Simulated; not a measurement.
input.yaml

```yaml
crystal:
  lattice:
    - [0.0, 2.4523337552, 2.4523337552]
    - [2.4523337552, 0.0, 2.4523337552]
    - [2.4523337552, 2.4523337552, 0.0]
  atoms:
    - { symbol: Lu, position: [0.0, 0.0, 0.0] }
hamiltonian:
  xc: pbesol
  pseudopotentials:
    kind: paw
    paw:
      Lu: "pseudopotentials/Lu.paw"
basis:
  ecutwfc: 420
  fft_grid_basis: typed
kpoints:
  mp_grid: { grid: [11, 11, 11], shift: [0, 0, 0] }
magnetization:
  spin_polarized: false
scf:
  occupations: { method: fermi_dirac, width: 0.1 }
relax:
  max_steps: 60
  f_tol: 0.01
  cell: {}
```

Output

```
Warning: the record states the generating functional pbe (its physics header spells it `PBE`), which answers neither for hamiltonian.xc's functional nor for the pbesol family's — results may be inconsistent (PPs are generated against a specific XC)
Engine: dft, x86_64-unknown-linux-gnu
Pseudopotentials: kind: paw
Pseudopotential: Lu, paw, valence charge 25, recommended cutoff 420 eV (normal) 
Functional definition: PBEsol
  exchange = pbesol_x
  correlation = pbesol_c
Crystal: 1 atoms, lattice volume = 29.496 Å³
Basis set: ecut = 420 eV, 561 PW (Γ), exchange–correlation on 48×48×48 points (8 copies of the dense FFT grid, shifted against one another)
Bands: 17, of which v1, the nominal top of the filled ones, is band 13 counted from 1 (12 counted from 0)
Symmetry: 48 space group operations
Space group: Fm-3m (ITA 225), of the structure as read, at distance tolerance 3.1e-5 Å
k-points: 56 of 1331
Non-local potential: Lu, projectors of the file, l = 0: 3, l = 1: 2, l = 2: 2, l = 3: 3
PAW form: soft (Blöchl's): semilocal exchange-correlation on the pseudo side does not see the compensation charge
PAW frozen core: Lu, regenerated for the run's functional, and the local potential with it (the file was generated under x = pbe(κ = 0.804, μ = 0.2195149727645171), c = pbe(β = 0.06672455060314922))
PAW one-centre angular grid: Lu, 590 points (default); XC on 64 Gauss nodes
Initial density: superposition of atomic densities (neutral atoms: chi_scale 0, normalization atom), corrected by the library's trained network
Initial wavefunctions: pseudopotential atomic-orbital guess
Functional: x = pbesol(κ = 0.804, μ = 0.12345679012345678), c = pbesol(β = 0.046)
SCF iter   1: F=—  HF=-14611.451959 eV  |F-HF|=—  |Δ(HF+E_count)|=         —  Δρ=1.73e-3  dr2=5.60e-4  ethr=1.77e-3  ⟨swp⟩=5.1  Hψ=5179  notcnv=0
SCF iter   2: F=—  HF=-14611.449390 eV  |F-HF|=—  |Δ(HF+E_count)|=   2.57e-3  Δρ=1.68e-3  dr2=5.41e-4  ethr=2.24e-6  ⟨swp⟩=3.8  Hψ=3047  notcnv=0
SCF iter   3: F=—  HF=-14611.448661 eV  |F-HF|=—  |Δ(HF+E_count)|=   7.29e-4  Δρ=9.27e-4  dr2=1.92e-4  ethr=2.17e-6  ⟨swp⟩=2.5  Hψ=1818  notcnv=0
SCF iter   4: F=—  HF=-14611.448599 eV  |F-HF|=—  |Δ(HF+E_count)|=   6.20e-5  Δρ=3.59e-4  dr2=4.83e-5  ethr=7.68e-7  ⟨swp⟩=2.2  Hψ=1727  notcnv=0
SCF iter   5: F=—  HF=-14611.448587 eV  |F-HF|=—  |Δ(HF+E_count)|=   1.23e-5  Δρ=7.20e-5  dr2=2.25e-6  ethr=1.93e-7  ⟨swp⟩=1.9  Hψ=1038  notcnv=0
SCF iter   6: F=—  HF=-14611.448588 eV  |F-HF|=—  |Δ(HF+E_count)|=   1.26e-6  Δρ=1.28e-5  dr2=2.20e-8  ethr=4.00e-10  ⟨swp⟩=5.8  Hψ=5936  notcnv=0
SCF iter   7: F=—  HF=-14611.448587 eV  |F-HF|=—  |Δ(HF+E_count)|=   1.17e-6  Δρ=1.39e-5  dr2=2.84e-8  ethr=8.78e-11  ⟨swp⟩=5.8  Hψ=4282  notcnv=0
SCF iter   8: F=-14611.448586 eV  HF=-14611.448586 eV  |F-HF|=2.47e-8  |Δ(HF+E_count)|=   7.67e-7  Δρ=1.90e-6  dr2=5.41e-10  ethr=8.78e-11  ⟨swp⟩=6.4  Hψ=4577  notcnv=0
SCF 1 converged in 8 iterations: F = -14611.448586 eV  dr2 = 5.41e-10
...
relax step   3: F+E_penalty+E_count = -14611.47219382 eV  Δ(F+E_penalty+E_count) = -2.069e-4 eV  max|allowed force component| = 0.000e0 eV/Å  Δτ_max = 0.0000 Å  P = +0.029 GPa  Ω = 27.261 Å³  energy of the carried Pulay correction = +5.679e-4 eV  (4 SCF iters, dr2 threshold 1.00e-7 eV, accepted)
Initial wavefunctions: pseudopotential atomic-orbital guess (no wavefunctions were taken with the density)
iter 1 solved again at ethr=1.61e-8 eV; its pass at ethr=3.10e-3 eV (dr2=4.03e-6 eV) is discarded
SCF iter   1: F=—  HF=-14611.471718 eV  |F-HF|=—  |Δ(HF+E_count)|=         —  Δρ=7.42e-5  dr2=3.44e-7  ethr=1.61e-8  ⟨swp⟩=6.2  Hψ=10145  notcnv=0
SCF iter   2: F=—  HF=-14611.471718 eV  |F-HF|=—  |Δ(HF+E_count)|=   1.59e-7  Δρ=6.55e-5  dr2=5.84e-7  ethr=1.38e-9  ⟨swp⟩=3.0  Hψ=2116  notcnv=0
SCF iter   3: F=—  HF=-14611.471717 eV  |F-HF|=—  |Δ(HF+E_count)|=   2.01e-7  Δρ=3.54e-5  dr2=1.13e-7  ethr=1.38e-9  ⟨swp⟩=3.2  Hψ=2085  notcnv=0
SCF iter   4: F=—  HF=-14611.471717 eV  |F-HF|=—  |Δ(HF+E_count)|=   4.10e-9  Δρ=7.11e-6  dr2=6.04e-9  ethr=4.51e-10  ⟨swp⟩=2.1  Hψ=1653  notcnv=0
SCF iter   5: F=—  HF=-14611.471717 eV  |F-HF|=—  |Δ(HF+E_count)|=   5.22e-9  Δρ=1.82e-6  dr2=8.47e-10  ethr=2.42e-11  ⟨swp⟩=2.7  Hψ=1728  notcnv=0
SCF iter   6: F=—  HF=-14611.471717 eV  |F-HF|=—  |Δ(HF+E_count)|=  1.62e-10  Δρ=5.12e-7  dr2=7.53e-11  ethr=3.39e-12  ⟨swp⟩=2.3  Hψ=1739  notcnv=0
SCF iter   7: F=-14611.471717 eV  HF=-14611.471717 eV  |F-HF|=0.00e0  |Δ(HF+E_count)|=  2.18e-11  Δρ=9.81e-8  dr2=2.64e-12  ethr=1.00e-12  ⟨swp⟩=7.0  Hψ=6676  notcnv=0
SCF 4 converged in 7 iterations: F = -14611.471717 eV  dr2 = 2.64e-12
relax step   4: F+E_penalty+E_count = -14611.47171747 eV  Δ(F+E_penalty+E_count) = +4.764e-4 eV  max|allowed force component| = 0.000e0 eV/Å  Δτ_max = 0.0000 Å  P = +0.015 GPa  Ω = 27.261 Å³  stress off target by 1.53e-2 GPa  SCF on the basis re-selected at this cell (its energy is not comparable with the rows above)  (7 SCF iters)
basis re-selected at this cell: Δ(F+E_penalty+E_count) = +4.764e-4 eV, ΔP = -0.013 GPa vs the last step (what re-selecting the basis moved, of the pressure what is left beyond the Pulay correction that the steps carried, after the strain that the cell walked since its last selection, with what the two solves' SCF thresholds leave and, on support functions, any second-order correction that the steps lacked; it is no measure of the basis error at this ecutwfc). This SCF's stress stands 1.53e-2 GPa from its target on what of the cell is left free (relax.cell.stress_tol is 5.00e-2 GPa) and its largest allowed force component is 0.00e0 eV/Å (relax.f_tol is 1.00e-2 eV/Å): within both
SCF converged after 7 iterations
Free energy (F): -14611.471717 eV
Harris-Foulkes:  -14611.471717 eV  (|F-HF|=0.00e0)
Internal energy: -14611.426824 eV  (E = F + TS)
E sigma→0 (E₀):  -14611.449271 eV
Entropy (-TS):   -0.044893 eV (-44.893 meV/atom)
Fermi energy:    14.683001 eV
--- Per-component energies (eV) ---
  E_band       = 22.660009
  E_kinetic    = 419.838431
  E_local      = -6577.984432  (includes V_loc(G=0)·N_el)
  E_nonlocal   = 582.499203
  E_hartree    = 2753.792445
  E_xc         = -216.459456
  E_vxc        = -257.477861  (∫ρ·V_xc dr)
  E_paw        = -7255.854814  (= ΣΔE_a)
  E_vpaw       = 348.199824  (= ΣTr[D̂ρ^β])
  E_aug_tail   = 0.000033  (compensation charges beyond the density's cutoff)
  E_ewald      = -4318.450402
  E_core_change = 1.192168  (= ΣΔE_core)
  E_smearing   = -0.044893  (= −TS)
  E_closure    = -0.000000  (closes the sum)
  Σ components = -14611.471717   (vs F -14611.471717, Δ=0.00e0)
--- Forces (eV/Å), atoms counted from 1 ---
  atom   1  Lu     0.00000000    -0.00000000     0.00000000
  max |Σ_I F_I| component: 2.30e-31 eV/Å
--- Stress (GPa, compression-positive) ---
        0.015303      -0.000000      -0.000000
       -0.000000       0.015303      -0.000000
       -0.000000      -0.000000       0.015303
  P = ⅓ Tr σ = 0.0153 GPa (0.153 kbar)
--- Relaxed structure (3 steps of the walk, 3 accepted, 1 SCFs on fresh bases) ---
  F+E_penalty+E_count = -14611.47171747 eV   max|allowed force component| = 0.000e0 eV/Å   (the final SCF, on the basis selected at the relaxed cell)
  cell:  # Å, volume = 27.2609 Å³
    - [6.274174410427783e-34, 2.3887470579816212, 2.3887470579816212]
    - [2.3887470579816212, -2.6113781668589895e-34, 2.3887470579816212]
    - [2.3887470579816212, 2.3887470579816212, -2.86117081925289e-35]
  atoms:
    - { symbol: Lu, position: [0.0, 0.0, 0.0] }
```

Run time: the PBEsol relaxation behind this took 2 s (wall time) on 2 threads of Intel Xeon 6975P-C (Granite Rapids). The host was shared with other jobs. The program was a development build.
